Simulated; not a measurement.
Crystal: GdBr3.

```
Gd Br
1.0
     0.00000    3.40544    3.40544
     3.40544    0.00000    3.40544
     6.81089    6.81089    0.00000
Gd Br
2 6
Cartesian
  0.0000 0.0000 0.0000
  3.4054 3.4054 0.0000
  3.4054 3.4054 3.4054
  6.8109 6.8109 3.4054
  1.7027 1.7027 1.7027
  5.1082 5.1082 1.7027
  5.1082 5.1082 5.1082
  8.5136 8.5136 5.1082
```

The cell comes from a database or a generator and needn't be the stable form of this composition.

The cell isn't the ideal one: another cell of the same crystal, with 8 atoms.

Base run:

| Item | Value |
| --- | --- |
| Program | unnamed code |
| Functional | LDA |
| Potentials or basis | built-in PAW |
| Cutoff | 420 eV (not typed: the program's choice for these potentials) |
| k mesh | 5 × 5 × 5 |
| Occupations | gaussian, width 0.05 eV |
| Spin | collinear spin, ferrimagnetic start |
| Starting moments | [7.0, -3.5, 0.0, 0.0, 0.0, 0.0, 0.0, 0.0] μB |
| Hubbard terms | Gd f U = 3 eV |

Its results: band gap on the k mesh 1.24 eV; pressure 16.1 GPa; net moment 0.00 μB per cell; site moments Gd +6.96, -6.96; Br -0.00, -0.01, +0.01 μB.

**Question.** The run is repeated on the same cell with these changes: functional from LDA to PBEsol; hubbard terms from Gd f U = 3 eV to Gd f U = 7 eV. What comes out?

**Answer.** Band gap on the k mesh 1.18 eV; pressure 19.2 GPa; net moment 0.00 μB per cell; site moments Gd +7.02, -7.02; Br -0.00, -0.01, +0.01 μB.

Several settings changed at once, so the effect can't be laid on one alone.

Caveats: the magnetic or orbital state may not be the lowest; odd divisions of the mesh miss points on the zone boundary, where band edges often lie, so the gap on the mesh can be too wide; spin-orbit coupling is left out, which moves the levels of the heavy elements; the PAW data sets come from PBE, with cores solved anew for the run's functional, which leaves a small shift of forces and pressure.

A k mesh can miss the band edges.

Wall times with 8 atoms in the input: PBEsol+U single point, 9.8 s; LDA+U single point, 12 s. They ran on 4 threads of Arm Neoverse V2. Launch command: `dft run input.yaml --threads 4 --pin off --max-ram 11264MiB --backend cpu --events-out ev --progress --plain --runs-dir out`. Each time covers all that its run computed. The hosts were shared with other jobs. The program was a development build.
